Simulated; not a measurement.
# Zn started on a Ga site in zincblende GaP, 64 atoms, charge +1

All numbers below come from DFT, PBEsol, PAW, plane waves.

Command:

```sh
dft run in.yaml --threads 8 --pin off --max-ram 118750MiB --runs-dir r --events-out ev --progress --plain --backend cuda --devices 0, --max-vram 170GiB
```

The input less its lattice and atoms (starting moments on atoms near the defect: 2 μB in all):

```yaml
crystal:
  symmetry: { detect: false }
kpoints:
  mp_grid: { grid: [1, 1, 1], shift: [0.25, 0.25, 0.25] }
hamiltonian:
  xc: pbesol
total_charge: 1
magnetization:
  spin_polarized: true
scf:
  occupations: { method: fermi_dirac, width: 0.01 }
relax:
  f_tol: 0.03
  max_steps: 80
  escape_saddle: false
  adjacent_minimum: "off"
output:
  forces: true
  eigenvalues: true
  populations: true
  charged_corrections: { epsilon: 11.1 }
```

Start:

```xyz
64
Lattice="10.8770 0.0000 0.0000 0.0000 10.8770 0.0000 0.0000 0.0000 10.8770" Properties=species:S:1:pos:R:3 pbc="T T T"
Ga    0.0326    0.0029   10.8522
Ga    0.0266   10.8662    5.4633
Ga    0.0011    5.4417    0.0266
Ga    0.0273    5.4566    5.4115
Ga    5.4284   10.8671    0.0177
Ga    5.4558   10.8661    5.4132
Ga    5.4346    5.4384    0.0431
Ga    2.7286    2.7384    0.0017
Ga    2.6933    2.6910    5.4209
Ga    2.7157    8.1930   10.8700
Ga    2.6993    8.1595    5.4264
Ga    8.1287    2.7252   10.8614
Ga    8.1861    2.7354    5.4419
Ga    8.1524    8.1599   10.8761
Ga    8.1423    8.1066    5.4216
Ga    2.7182   10.8747    2.7280
Ga    2.7536   10.8732    8.1764
Ga    2.7226    5.4131    2.7082
Ga    2.7205    5.4502    8.1344
Ga    8.1747   10.8488    2.7080
Ga    8.1630   10.8662    8.1753
Ga    8.1413    5.4432    2.7053
Ga    8.1337    5.4460    8.1583
Ga   10.8563    2.7275    2.7246
Ga    0.0288    2.7194    8.1854
Ga   10.8559    8.1631    2.7262
Ga    0.0266    8.1572    8.1387
Ga    5.4538    2.7191    2.7253
Ga    5.4495    2.7346    8.1583
Ga    5.4668    8.1753    2.7388
Ga    5.4507    8.1895    8.1519
Zn    5.4444    5.4253    5.4502
P     1.3610    1.3763    1.3491
P     1.3666    1.3651    6.7829
P     1.3452    6.7890    1.3398
P     1.3538    6.7897    6.7944
P     6.8003    1.3526    1.3045
P     6.8083    1.3697    6.7846
P     6.7811    6.8296    1.3720
P     6.7510    6.7990    6.7959
P     4.0861    4.0755    1.3954
P     4.0754    4.1023    6.8261
P     4.1009    9.5012    1.3623
P     4.0459    9.5072    6.7891
P     9.5220    4.0568    1.3500
P     9.5277    4.0619    6.8183
P     9.4929    9.5291    1.3512
P     9.5505    9.5277    6.7913
P     4.1036    1.3871    4.0771
P     4.0716    1.3868    9.5230
P     4.0825    6.7773    4.0808
P     4.0989    6.7696    9.5191
P     9.4853    1.3375    4.0762
P     9.5152    1.3574    9.5069
P     9.5108    6.8379    4.1064
P     9.5011    6.8031    9.5599
P     1.3786    4.1124    4.0999
P     1.3762    4.0752    9.5092
P     1.3356    9.5104    4.1069
P     1.3395    9.5038    9.5339
P     6.7608    4.0723    4.0971
P     6.7933    4.0918    9.5073
P     6.8265    9.5076    4.0818
P     6.8173    9.5275    9.5284
```

Steps:

| step | energy less the first (eV) | largest force component (eV/Å) |
| --- | --- | --- |
| start | 0.000 | 0.806 |
| 1 | -0.365 | 0.299 |
| 2 | -0.415 | 0.035 |
| 3 | -0.417 | 0.018 |

A structure on the way, about -0.36 eV from the start:

```
Ga Zn P
1.0
    10.87698    0.00000    0.00000
     0.00000   10.87698    0.00000
     0.00000    0.00000   10.87698
Ga Zn P
31 1 32
Direct
  0.00165 0.00056 0.99910
  0.00063 0.99860 0.50239
  0.99973 0.50185 0.00145
  0.00215 0.50040 0.49940
  0.50073 0.00002 0.00199
  0.50080 0.00043 0.49977
  0.49874 0.50095 0.00103
  0.25061 0.25111 0.99962
  0.24940 0.24930 0.50083
  0.24980 0.75139 0.00024
  0.25016 0.75005 0.49924
  0.74870 0.24994 0.00024
  0.75100 0.25073 0.50023
  0.75045 0.74992 0.99886
  0.74940 0.74670 0.49952
  0.25077 0.00100 0.25081
  0.25246 0.00052 0.74968
  0.25138 0.50001 0.25056
  0.25163 0.49951 0.74849
  0.75182 0.99892 0.25035
  0.75044 0.99986 0.75135
  0.74890 0.49944 0.24989
  0.74808 0.50142 0.74947
  0.99904 0.25065 0.25020
  0.00062 0.25142 0.75060
  0.99917 0.74982 0.25121
  0.00063 0.75065 0.74917
  0.50131 0.25119 0.25182
  0.49965 0.25165 0.75008
  0.50070 0.74996 0.25127
  0.50283 0.74956 0.74843
  0.50068 0.49931 0.50000
  0.12516 0.12554 0.12469
  0.12427 0.12515 0.62432
  0.12441 0.62449 0.12530
  0.12522 0.62475 0.62581
  0.62491 0.12490 0.12494
  0.62479 0.12547 0.62564
  0.62443 0.62575 0.12492
  0.62307 0.62333 0.62251
  0.37517 0.37498 0.12621
  0.37493 0.37542 0.62436
  0.37519 0.87476 0.12531
  0.37487 0.87390 0.62482
  0.87501 0.37439 0.12442
  0.87434 0.37553 0.62481
  0.87439 0.87492 0.12481
  0.87448 0.87471 0.62485
  0.37575 0.12634 0.37545
  0.37497 0.12499 0.87561
  0.37511 0.62413 0.37555
  0.37469 0.62521 0.87418
  0.87483 0.12413 0.37518
  0.87520 0.12542 0.87439
  0.87446 0.62459 0.37601
  0.87436 0.62473 0.87524
  0.12582 0.37570 0.37533
  0.12464 0.37555 0.87501
  0.12446 0.87539 0.37540
  0.12494 0.87501 0.87505
  0.62370 0.37514 0.37625
  0.62470 0.37543 0.87512
  0.62528 0.87454 0.37528
  0.62479 0.87536 0.87496
```

End:

```xyz
64
Lattice="10.8770 0.0000 0.0000 0.0000 10.8770 0.0000 0.0000 0.0000 10.8770" Properties=species:S:1:pos:R:3 pbc="T T T"
Ga    0.0060    0.0052    0.0054
Ga    0.0013    0.0004    5.4523
Ga    0.0019    5.4515    0.0030
Ga    0.0057    5.4401    5.4406
Ga    5.4499    0.0017    0.0044
Ga    5.4409    0.0041    5.4409
Ga    5.4387    5.4414    0.0045
Ga    2.7264    2.7277    0.0066
Ga    2.7292    2.7297    5.4595
Ga    2.7242    8.1583    0.0013
Ga    2.7331    8.1533    5.4300
Ga    8.1571    2.7245    0.0022
Ga    8.1542    2.7314    5.4309
Ga    8.1596    8.1595    0.0003
Ga    8.1479    8.1456    5.4622
Ga    2.7284    0.0079    2.7281
Ga    2.7282    0.0029    8.1587
Ga    2.7336    5.4584    2.7321
Ga    2.7343    5.4310    8.1532
Ga    8.1603    0.0015    2.7264
Ga    8.1594    0.0016    8.1605
Ga    8.1536    5.4289    2.7321
Ga    8.1484    5.4627    8.1482
Ga    0.0062    2.7282    2.7278
Ga    0.0013    2.7281    8.1598
Ga    0.0024    8.1588    2.7267
Ga    0.0001    8.1602    8.1595
Ga    5.4594    2.7326    2.7335
Ga    5.4308    2.7347    8.1536
Ga    5.4312    8.1528    2.7336
Ga    5.4641    8.1484    8.1479
Zn    5.4457    5.4400    5.4428
P     1.3596    1.3601    1.3604
P     1.3547    1.3558    6.7995
P     1.3566    6.7971    1.3582
P     1.3619    6.7967    6.7961
P     6.7967    1.3561    1.3589
P     6.7950    1.3627    6.7965
P     6.7957    6.7953    1.3622
P     6.7775    6.7776    6.7792
P     4.0800    4.0790    1.3655
P     4.0813    4.0826    6.7855
P     4.0746    9.5188    1.3567
P     4.0807    9.5100    6.7960
P     9.5189    4.0758    1.3554
P     9.5099    4.0811    6.7957
P     9.5150    9.5139    1.3578
P     9.5129    9.5146    6.7944
P     4.0796    1.3656    4.0807
P     4.0771    1.3566    9.5209
P     4.0839    6.7865    4.0850
P     4.0800    6.7976    9.5101
P     9.5206    1.3562    4.0772
P     9.5144    1.3588    9.5151
P     9.5102    6.7946    4.0797
P     9.5159    6.7942    9.5157
P     1.3655    4.0795    4.0791
P     1.3560    4.0781    9.5206
P     1.3559    9.5206    4.0770
P     1.3583    9.5152    9.5136
P     6.7876    4.0843    4.0851
P     6.7958    4.0813    9.5109
P     6.7961    9.5100    4.0806
P     6.7931    9.5166    9.5167
```

The run converged.

Time: 4.3 s of wall time on one NVIDIA GB200 with 8 processor threads, on a host shared with other runs; peak host memory 2.1 GiB.

(1) How much energy did the relaxation gain, and which atom moved most?

The moment started at 2 μB and ended at 1.8 μB; no other spin state is shown. The one k point has no symmetry partners, which can distort the end along one axis.

Answers

(1) 0.42 eV in 3 steps, from a start with small random displacements; atom 9 (Ga) moved 0.07 Å, the median atom 0.03 Å (drift of the whole cell removed).
